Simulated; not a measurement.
Method: DFT PBE, scalar-relativistic, plane waves, PAW. All cells share a 420 eV cutoff and Γ-centred k meshes spaced about 0.3 Å⁻¹ or finer (0.25 for metals, 2π included). No spin polarisation in the final relaxations.

All energies are static (0 K, no zero-point motion). All come from trial cells, and lower structures may exist.

Problem. These unrelaxed guesses for Hf2TaN4 are each relaxed within their symmetry. Order them by the energy at which they end, lowest first.
A.

```xyz
7
Lattice="3.3771 -4.6812 0.0000 3.3771 4.6812 0.0000 0.0000 0.0000 3.1977" Properties=species:S:1:pos:R:3 pbc="T T T"
Hf    1.6885   -2.3406    1.5988
Hf    1.6885    2.3406    1.5988
Ta    0.0000    0.0000    0.0000
N     3.3771    2.5363    0.0000
N     3.3771   -2.5363    0.0000
N     1.4679    0.0000    1.5988
N     5.2862    0.0000    1.5988
```

B.

```xyz
7
Lattice="3.3221 0.0000 0.0000 -1.6610 2.8770 0.0000 0.0000 0.0000 10.7226" Properties=species:S:1:pos:R:3 pbc="T T T"
Hf    1.6610    0.9590    4.2119
Hf    0.0000    1.9180    0.8160
Ta    0.0000    0.0000    7.5414
N     0.0000    1.9180    7.9701
N     0.0000    1.9180    2.8959
N     0.0000    0.0000    5.2774
N     0.0000    0.0000   10.6178
```

C.

```xyz
7
Lattice="3.2445 0.0000 0.0000 -0.0100 5.5593 0.0000 -1.6065 -1.3426 5.1941" Properties=species:S:1:pos:R:3 pbc="T T T"
Hf    1.6222    3.5267    2.7923
Hf    0.0058    0.6901    2.4018
Ta   -0.0050    2.7796    0.0000
N     1.6305   -0.0964    3.6194
N     0.0059    2.3771    3.8547
N    -0.0025    4.3131    1.5747
N     1.6221    1.8396    1.3394
```

D.

```xyz
7
Lattice="3.8244 0.0000 0.0000 0.6306 4.8361 0.0000 0.3209 0.7116 5.4921" Properties=species:S:1:pos:R:3 pbc="T T T"
Hf    0.4757    2.7738    2.7461
Hf    2.0727    0.3558    2.7461
Ta    0.0000    0.0000    0.0000
N     1.5649    1.7320    4.0009
N     3.8930    4.2750    3.9464
N     3.2111    3.8157    1.4913
N     0.8829    1.2727    1.5458
```

Solution. C (ends in C2/m, 0 meV/atom), A (ends in Cmmm, 59 meV/atom), B (ends in P3m1, 85 meV/atom), D (ends in P2/m, 148 meV/atom).

Spin–orbit coupling, which can matter for Hf and Ta, is left out. With atoms moved at random, C2/m and Cmmm came back. Without a clear test, and held by symmetry: P3m1 and P2/m. Some structure types and database cells were kept out of the candidates from the start, so a known form may be missing.

Cost: 8 of the runs behind this (PBE cell relaxation; inputs of 7 atoms) took 22 s to 5.8 min of wall time each (median 97 s), on one thread of Intel Xeon at 2.7 GHz. Launch command: `dft run input.yaml --threads 1 --pin off --max-ram 2560MiB --backend cpu --events-out ev --progress --plain --runs-dir out`. The hosts were shared, and the program was a development build.
